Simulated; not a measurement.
# Structure search: one Tl3ICl2 candidate

All numbers below come from DFT PBE, scalar-relativistic, plane waves, PAW. Cutoff 420 eV, Gaussian smearing, Γ-centred meshes. Cell and atoms relax first on a coarse mesh, the cell is then made exact in the group found at 0.06 to 0.08 Å, and last on a converged mesh; the steps can't lower the symmetry of their start. No spin polarisation.

The cell of Tl3ICl2 is invented: species swapped into a database cell of Li3PrBi2 (P-3m1, No. 164), with Tl on the Li sites, I on the Pr sites and Cl on the Bi sites. Its size is a rough estimate.

```
Tl I Cl
1.0
     5.44787    0.00000    0.00000
    -2.72394    4.71799    0.00000
     0.00000    0.00000    8.67863
Tl I Cl
3 1 2
Direct
  0.33333 0.66667 0.64400
  0.66667 0.33333 0.35600
  0.00000 0.00000 0.50000
  0.00000 0.00000 0.00000
  0.33333 0.66667 0.25219
  0.66667 0.33333 0.74781
```

Energies over the elements count from the elements' standard structures at the same level (Cl₂ as a molecule), with no fitted energy shifts.

Q: What does it relax into?

A: The symmetry stays P-3m1 (No. 164). The volume per atom grows by 2.2 %, from 37.2 to 38.0 Å³. The shortest distance goes from 3.27 Å (Tl–Cl) to 3.28 Å (Tl–Cl). The ratio c/a of the conventional cell changes by a factor of 1.54. The end is written in a standard setting, so origin, axes and order of atoms can differ from the start's. Conventional cell: a = 4.751 Å, c = 11.666 Å. Tl on a site of symmetry 3m is surrounded by 3 Cl at 3.28 Å and 3 I at 3.53 Å; around Tl on a site of symmetry -3m lie 6 Cl at 3.29 Å; I is surrounded by 6 Tl at 3.53 Å; Cl has 6 Tl at 3.28–3.29 Å.

```yaml
crystal:
  lattice:
    - [4.75108, 0.00000, 0.00000]
    - [-2.37554, 4.11455, 0.00000]
    - [0.00000, 0.00000, 11.66587]
  atoms:
    - { symbol: Tl, position: [0.33333, 0.66667, 0.80984] }
    - { symbol: Tl, position: [0.66667, 0.33333, 0.19016] }
    - { symbol: Tl, position: [0.00000, 0.00000, 0.50000] }
    - { symbol: I, position: [0.00000, 0.00000, 0.00000] }
    - { symbol: Cl, position: [0.33333, 0.66667, 0.34436] }
    - { symbol: Cl, position: [0.66667, 0.33333, 0.65564] }
```

Q: Give its energy and gap.

A:

- Formation energy: −0.924 eV/atom
- Gap on the 6×6×4 mesh of the 6-atom cell: 2.28 eV

It lies below the elements, which doesn't yet make it stable against other compounds or structures.

The last run used Gaussian smearing of 0.02 eV. These runs have no spin–orbit coupling, which can matter for I and Tl. Kohn–Sham gaps at this level usually fall short of measured ones. The missing spin–orbit coupling can work the other way here. The reference form of I is held partly by dispersion forces, which this level lacks. Symmetry constrained the relaxation, so the result can be a saddle point.

Timing: 3 of the runs behind this (PBE cell relaxation; inputs of 6 atoms) needed 56 s to 7.3 min of wall time each, on one thread of Intel Xeon at 2.5 GHz (Skylake/Cascade Lake). Launch command: `dft run input.yaml --threads 1 --pin off --max-ram 2560MiB --backend cpu --events-out ev --progress --plain --runs-dir out`. The hosts were shared, so the times are rough. The program was a development build.
